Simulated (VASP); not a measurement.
The system is VSe.

```
V Se
1.0
     0.00000    3.02652    3.02652
     3.02652    0.00000    3.02652
     3.02652    3.02652    0.00000
V Se
1 1
Cartesian
  0.0000 0.0000 0.0000
  1.5133 1.5133 1.5133
```

The cell comes from a database or a generator and needn't be the stable form of this composition.

Base run:

- Program: VASP 6.6.1
- Functional: LDA
- Potentials or basis: VASP PAW LDA potentials, release 64 (V_sv, Se)
- Cutoff: 520 eV
- k mesh: 5 × 5 × 5
- Occupations: gaussian, width 0.05 eV
- Spin: collinear spin, ferromagnetic start
- Starting moments: [2.0, 0.0] μB
- Hubbard terms: V d U = 7 eV

Its results: band gap on the k mesh none (metal or under the smearing width); pressure -5.4 GPa; net moment 3.00 μB per cell; site moments V +2.75; Se -0.13 μB.

Task: The run is repeated on the same cell with these changes: hubbard terms from V d U = 7 eV to V d U = 4 eV; further incar settings from ALGO = Normal; EDIFF = 1e-07 to ALGO = Fast; EDIFF = 1e-06; NBANDS = 20. What comes out?

Result: Band gap on the k mesh none (metal or under the smearing width); pressure -7.3 GPa; net moment 3.00 μB per cell; site moments V +2.72; Se -0.13 μB.

Cost: of two timed runs behind this (LDA+U single point; inputs of 2 atoms), the shorter took 17 s of wall time and the longer 22 s, on one MPI rank of Intel Xeon Platinum 8375C (Ice Lake). Launch command: `mpirun -np 1 vasp_std > vasp.out`. The hosts were shared with other jobs.
